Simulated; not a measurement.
Ribbons are cut from the relaxed ZnS monolayer (P-6m2, bond 2.24 Å, gap on the mesh 2.55 eV); N counts dimer lines (armchair) or zigzag chains, and the edge energy is per length, the mean of both edges over the sheet. Caps count from half an H2 molecule.

Theory: DFT PBE, scalar-relativistic, plane waves, PAW.

Plane waves to 420 eV, a k mesh through Γ of 1×1×14 on the computed 10-atom cell and Gaussian smearing (0.05 eV); collinear spin from starting moments 0 0 0 1 1 0 0 0 0 0 μB.

Start (zigzag, N = 4 with H caps, edge spins started parallel):

```xyz
10
Lattice="23.1000 0.0000 0.0000 0.0000 9.3000 0.0000 0.0000 0.0000 3.8861" Properties=species:S:1:pos:R:3 pbc="T T T"
Zn    6.9627    4.6500    0.0000
Zn   10.3282    4.6500    1.9430
Zn   13.6936    4.6500    3.8861
Zn   17.0591    4.6500    1.9430
S     5.8409    4.6500    1.9430
S     9.2064    4.6500    3.8861
S    12.5718    4.6500    1.9430
S    15.9373    4.6500    3.8861
H    18.6091    4.6500    1.9430
H     4.4909    4.6500    1.9430
```

Task: What does the relaxation give?

Result: The free energy falls by 12 meV/atom.

| Property | Result |
| --- | --- |
| edge energy (eV/Å) | 0.209 |
| period (Å) | 3.906 |
| gap on the mesh (eV) | 0.95 |
| highest filled level or Fermi level under vacuum (eV) | 5.05 |
| size of the moment (μB per cell) | 0.00 |

Relaxed structure:
```
CELL_PARAMETERS angstrom
23.10000 0.00000 0.00000
0.00000 9.30000 0.00000
0.00000 0.00000 3.90650
ATOMIC_POSITIONS crystal
Zn 0.30089 0.50000 0.00000
Zn 0.44733 0.50000 0.50000
Zn 0.59403 0.50000 0.00000
Zn 0.74223 0.50000 0.50000
S 0.25204 0.50000 0.50000
S 0.39538 0.50000 0.00000
S 0.54204 0.50000 0.50000
S 0.68879 0.50000 0.00000
H 0.80908 0.50000 0.50000
H 0.19356 0.50000 0.50000
```

It took 2.9 min on 4 threads of Arm Neoverse V1, on a shared host, peak memory 1.6 GiB.